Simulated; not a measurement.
Level of theory: DFT PBE, scalar-relativistic, plane waves, PAW. Settings: cutoff 420 eV, Γ-centred meshes spaced at most about 0.3 Å⁻¹, and about 0.25 Å⁻¹ or finer for metals (2π included), Gaussian smearing. No spin polarisation.

Temperature and zero-point effects are left out.

Two relaxed structures of TaGe4:

A.

```
CELL_PARAMETERS angstrom
5.15038 0.00000 0.00000
-2.57519 4.46036 0.00000
0.00000 0.00000 4.82094
ATOMIC_POSITIONS crystal
Ta 0.00000 0.00000 0.00000
Ge 0.83564 0.16436 0.50000
Ge 0.83564 0.67128 0.50000
Ge 0.32872 0.16436 0.50000
Ge 0.66667 0.33333 0.00000
```

B.

```
CELL_PARAMETERS angstrom
-1.77027 2.93043 4.57847
1.77027 -2.93043 4.57847
1.77027 2.93043 -4.57847
ATOMIC_POSITIONS crystal
Ta 0.00000 0.00000 0.00000
Ge 0.56293 0.35189 0.21104
Ge 0.14086 0.35189 0.78896
Ge 0.43707 0.64811 0.78896
Ge 0.85914 0.64811 0.21104
```

Question: Which form is favoured at zero pressure, and by what margin per atom?

Answer: B is lower, by 0.31 eV/atom. A has space group P-6m2 (No. 187), 22.1 Å³/atom and no gap on its mesh; B has space group Immm (No. 71), 19.0 Å³/atom and no gap. Counting Ge atoms around Ta (those within 1.25 times the shortest such distance or 1.15 times the sum of covalent radii, 1.27 where that leaves under three; a plus sign parts nearer from farther groups), A has Ta 9 and B has Ta 8+4. A holds Ge–Ge nets (shortest 2.54 Å); B holds Ge–Ge bonds in all directions (shortest 2.47 Å). The denser one is the lower, and pressure would at first widen the difference. Even the lower one lies +0.24 eV/atom against the reference forms of the elements (uncorrected), so neither is stable at this level. In A, Ta is surrounded by 9 Ge at 2.82–2.97 Å; Ge on a site of symmetry mm2 is surrounded by 4 Ge at 2.54–2.61 Å, 2 Ta at 2.82 Å and 2 Ge at 2.84 Å; Ge on a site of symmetry -6m2 is surrounded by 6 Ge at 2.84 Å and 3 Ta at 2.97 Å. In B, Ta has 8 Ge at 2.80 Å, 4 Ge at 3.45 Å and 2 Ta at 3.54 Å; around Ge lie 4 Ge at 2.47–2.71 Å, 2 Ta at 2.80 Å, 1 Ge at 3.39 Å, 1 Ta at 3.45 Å and 2 Ge at 3.54 Å. Both come from invented guesses.

These runs have no spin–orbit coupling, which can matter for Ta. Cells relaxed within their symmetry can be saddle points.
